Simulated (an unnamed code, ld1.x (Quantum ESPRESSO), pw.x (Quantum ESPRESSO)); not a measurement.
## rubidium (Rb): does the TM potential hold in the solid?

| Property | Result |
| --- | --- |
| Element | Rb |
| Generator | ld1.x (Quantum ESPRESSO) 7.5 |
| Type | norm-conserving Troullier–Martins (Kleinman–Bylander form) |
| Functional | PBE |
| Relativity | scalar-relativistic |
| Frozen core | [Kr] |
| Valence charge | 1 |
| Reference configuration | 4d0 5s0.75 5p0 (charge +0.25) |
| Partial waves | 5p (bound, empty): rc 4.20 bohr; 4d (bound, empty): rc 4.20 bohr; 5s (bound): rc 3.50 bohr |
| Local potential | the s channel |
| Core correction | a·sin(br)/r model core, default radius (core density twice the valence density) |

Crystal test: fcc Rb in pw.x 7.5, no spin, 8³ k-points, Fermi–Dirac smearing 0.01 Ry, cutoffs 50/200 Ry. The reference is all-electron LAPW (unnamed code) with the same functional, mesh and smearing; V0 and B0 come from Birch–Murnaghan fits to the pressures at five volumes. Errors are pseudo minus all-electron; Δ is the rms difference of the E(V) curves that follow from these fits, minima aligned, over ±6 % about the mean V0. Mesh and smearing are coarse, so the numbers serve the comparison and aren't converged zero-temperature values; the lattice is a test structure that the element need not adopt.

| V (Å³/atom) | P all-electron (GPa) | P pseudo (GPa) |
| --- | --- | --- |
| 87.503 | 0.15 | 0.09 |
| 89.805 | 0.07 | 0.01 |
| 92.108 | -0.00 | -0.05 |
| 94.411 | -0.07 | -0.11 |
| 96.713 | -0.12 | -0.16 |

All-electron: a0 = 7.166 Å (V0 = 91.99 Å³/atom), B0 = 2.7 GPa.

Pseudopotential: mean pressure error (GPa): -0.05; a0 (Å): 7.120; a0 error (%): -0.64; B0 error (%): +0.6; Δ (meV/atom): 1.0. This is a poor potential for the solid.

Question: At the middle volume, how do free energy and pressure move when the wave cutoff is lowered (ecutrho kept at four times it)?

Answer:

```
cutoff (Ry)  shift of F (meV/atom)  shift of P (GPa)
         22                   +0.1             +0.00
         30                   +0.1             +0.00
         40                   +0.0             +0.00
```

The run at the middle volume (29 k-points, 6 iterations) took about 10 s on one core of a shared host (Neoverse-V1, 64 threads, 503 GiB, load 42).
